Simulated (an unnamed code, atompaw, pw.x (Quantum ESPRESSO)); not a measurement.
## What a changed setting does to a pw.x run (sc Au)

Potential: PAW, atompaw 4.2.0.5, PBE; core [Xe] 4f14, reference 5d10 6s1 6p0; waves: 6s (bound): rc 3.00 bohr; 6s channel at 0.35 Ry: rc 3.00 bohr; 6p (bound, empty): rc 3.00 bohr; 6p channel at 2.5 Ry: rc 3.00 bohr; 5d (bound): rc 3.00 bohr; 5d channel at 1.05 Ry: rc 3.00 bohr; local part: troulliermartins scheme with l = 3 at 0 Ry, radius 2.60 bohr; core correction: smooth core density matched at 2.70 bohr; augmentation: besselshape compensation charge, radius 2.25 bohr; PAW radius 3.00 bohr; waves and projectors: custom rrkj gramschmidtortho.

The reference run (k-mesh 12³, cutoffs 40/400 Ry, Fermi–Dirac 0.01 Ry, mixing_beta 0.4, conv_thr 1e-9, no spin) gives -0.96 GPa at 20.793 Å³/atom, where all-electron LAPW gives -0.30 GPa. This run, with its own iteration cap, changes conv_thr to 1.0, a wrong or extreme entry chosen on purpose.

```
&control
  calculation='scf', prefix='x', pseudo_dir='./', outdir='./tmp', tstress=.true., disk_io='none'
/
&system
  ibrav=0, nat=1, ntyp=1, ecutwfc=40, ecutrho=400, nbnd=13,
  occupations='smearing', smearing='fd', degauss=0.01
/
&electrons
  conv_thr=1, mixing_beta=0.4, electron_maxstep=70
/
ATOMIC_SPECIES
Au 1.0 Au.UPF
CELL_PARAMETERS angstrom
  2.74982919 0.00000000 0.00000000
  0.00000000 2.74982919 0.00000000
  0.00000000 0.00000000 2.74982919
ATOMIC_POSITIONS crystal
Au 0.0000 0.0000 0.0000
K_POINTS automatic
12 12 12 0 0 0
```

```bash
pw.x < Au.scf.in > Au.scf.out
```

Task: How does the run end?

Result: It converges in 1 iterations; the free energy moves by +573.4 meV/atom and the pressure by -490.41 GPa. The result is not a property of the crystal.

```
Message from routine setup:
     using ibrav=0 with symmetry is DISCOURAGED, use correct ibrav instead
     lattice parameter (alat)  =       5.1964  a.u.
     unit-cell volume          =     140.3181 (a.u.)^3
     number of electrons       =        11.00
     number of Kohn-Sham states=           13
     kinetic-energy cutoff     =      40.0000  Ry
     charge density cutoff     =     400.0000  Ry
     scf convergence threshold =      1.0E+00
     Exchange-correlation= SLA PW PBX PBC
     number of k points=    84  Fermi-Dirac smearing, width (Ry)=  0.0100
     iteration #  1     ecut=    40.00 Ry     beta= 0.40
     the Fermi energy is    11.0332 ev
!    total energy              =    -775.08747497 Ry
     estimated scf accuracy    <       0.15319632 Ry
     smearing contrib. (-TS)   =      -0.00231107 Ry
     convergence has been achieved in   1 iterations
          total   stress  (Ry/bohr**3)                   (kbar)     P=    -4913.73
     Message from routine punch:
     Nothing written, as per user request (disk_io='none')
```

The run took about 4.5 s on one core of a shared host (Intel(R) Xeon(R) Platinum 8559C, 192 threads, 1488 GiB, load 77).

The version of Quantum ESPRESSO was 7.5.
